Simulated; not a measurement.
## 6 guesses for Al2ClF and where they end

Level of theory: DFT PBE, scalar-relativistic, plane waves, PAW. All cells share a 420 eV cutoff and Γ-centred k meshes spaced at most about 0.3 Å⁻¹ (about 0.25 or finer for metals, 2π included). No spin polarisation in the final relaxations.

Each guess was relaxed in cell and atoms at zero pressure, within the symmetry of its start. Temperature and zero-point effects are left out. Coordination counts Cl or F atoms around Al (for each partner element, those within 1.25 times its shortest distance or 1.15 times the sum of covalent radii, where it is the nearest in units of that sum or under 1.3; a plus sign parts groups by distance over the sum of covalent radii; the shortest distance is added where it exceeds 1.18 times the sum of covalent radii; a slash parts the counts of unlike sites).

```csv
guess,made from,start group,V start (Å³/atom),end group,V end (Å³/atom),coordination at the end,gap on mesh (eV),E over the lowest end (meV/atom)
1,random cell,P6/mmm,18.7,P6/mmm,27.6,Al 3 from 2.8 Å,0,1016
2,CePd2Pt type,P4/mmm,16.7,P4/mmm,18.2,Al 4 from 2.9 Å,0,429
3,DyErTe2 type,P4/mmm,17.1,P4/mmm,23.6,Al 2 from 2.9 Å/4 from 2.8 Å,0.10,459
4,random cell,Cmmm,18.9,Cmmm,18.6,Al 2,0,0
5,Li2TlHg type,P4/mmm,16.7,?,?,?,?,?
6,LiAlO2 type,R-3m,14.5,R-3m,20.5,Al 3+1 from 3.0 Å,0,297
```

Guess 5 as it starts:

```cif
data_structure
_symmetry_space_group_name_H-M 'P 1'
_symmetry_Int_Tables_number 1
_cell_length_a 3.2171
_cell_length_b 3.2171
_cell_length_c 6.4706
_cell_angle_alpha 90.000
_cell_angle_beta 90.000
_cell_angle_gamma 90.000
_cell_volume 66.97
loop_
_atom_site_label
_atom_site_type_symbol
_atom_site_fract_x
_atom_site_fract_y
_atom_site_fract_z
_atom_site_occupancy
Al1 Al 0.50000 0.50000 0.23702 1
Al2 Al 0.50000 0.50000 0.76298 1
Cl1 Cl 0.00000 0.00000 0.50000 1
F1 F 0.00000 0.00000 0.00000 1
```

Problem. Fill in the missing row: what does this guess relax into, and where does it rank?

Solution. It ends in Cl and F ordered on caesium chloride sites, space group P4/mmm (No. 123), with a = 3.351 Å, c = 6.795 Å, 19.1 Å³/atom and no gap. It lies 0.37 eV/atom over the lowest end, above guess 6 and below guess 2. The shortest distance is 2.78 Å (Al–F) in this end and 1.88 Å (Al–F) in the lowest (guess 4).

```
Al Cl F
1.0
     3.35085    0.00000    0.00000
     0.00000    3.35085    0.00000
     0.00000    0.00000    6.79451
Al Cl F
2 1 1
Direct
  0.50000 0.50000 0.21275
  0.50000 0.50000 0.78725
  0.00000 0.00000 0.50000
  0.00000 0.00000 0.00000
```

Energies over the elements count from the elements' standard structures at the same level (Cl₂, F₂ as molecules), with no fitted energy shifts.

Problem. Is the lowest end bound against the elements?

Solution. Yes: its formation energy is −1.00 eV/atom. It lies below the elements, which doesn't yet make it stable against other compounds or structures.

Kohn–Sham gaps at this level usually fall short of measured ones. Cells relaxed within their symmetry can be saddle points; a later kick test found a lower structure for Al2ClF Cmmm. A lower structure may well exist outside this small set. Some structure types and database cells were kept out of the candidates from the start, so a known form may be missing.

Cost: 6 of the runs behind this (PBE cell relaxation; inputs of 4 atoms) took 13 to 86 s of wall time each (median 23 s), on one thread of Intel Xeon Platinum 8488C (Sapphire Rapids). Launch command: `dft run input.yaml --threads 1 --pin off --max-ram 2560MiB --backend cpu --events-out ev --progress --plain --runs-dir out`. The hosts were shared, and the program was a development build.
